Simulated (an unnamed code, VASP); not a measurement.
# Si: VASP beside the unnamed code

```
CELL_PARAMETERS angstrom
0.00000 2.71683 2.71683
2.71683 0.00000 2.71683
2.71683 2.71683 0.00000
ATOMIC_POSITIONS crystal
Si 0.00000 0.00000 0.00000
Si 0.25000 0.25000 0.25000
```

Alike in both runs: functional PBEsol; k mesh 12 × 12 × 12; occupations gaussian, width 0.02 eV; no spin polarisation.

The unnamed code relaxed the structure, and its values are those at the end. VASP's run is a single point on that final structure, the one shown.

```csv
,VASP,unnamed code
version,VASP 6.6.1,unnamed code
potentials or method,"VASP PAW PBE potentials, release 64 (Si)","scalar-relativistic, plane waves, PAW"
plane-wave cutoff (eV),520,420
valence electrons in the cell,8,8
```

The unnamed code gave:

| Quantity | Value |
| --- | --- |
| gap on the k mesh at the Fermi level (eV) | 0.46 |
| least direct gap on the mesh (eV) | 2.52 |
| pressure (GPa) | 0.0 |

Which values does VASP return?

gap on the k mesh at the Fermi level (eV): 0.46; least direct gap on the mesh (eV): 2.52; pressure (GPa): 0.1.

Caveats: the PAW data sets were made with another functional, which shifts forces and pressure a little (VASP). A k mesh can miss the band edges. PBEsol gaps usually lie below the measured ones, often by a third to a half.

How long it took:

|  | VASP | unnamed code |
| --- | --- | --- |
| wall time | not given | 2.1 s |
| run on | 1 core | 2 threads |
| processor | Intel Xeon Platinum 8259CL (Skylake/Cascade Lake) | Intel Xeon 6975P-C (Granite Rapids) |
| launch command | `mpirun -np 1 vasp_std > vasp.out` | `dft run input.yaml --threads 2 --pin off --max-ram 5120MiB --backend cpu --events-out ev --progress --plain --runs-dir out` |

Each run was timed once on a host shared with other jobs, which can slow it. The unnamed code's time covers its whole relaxation, of 4 steps. The unnamed code was a development build. These times show the scale of the cost.
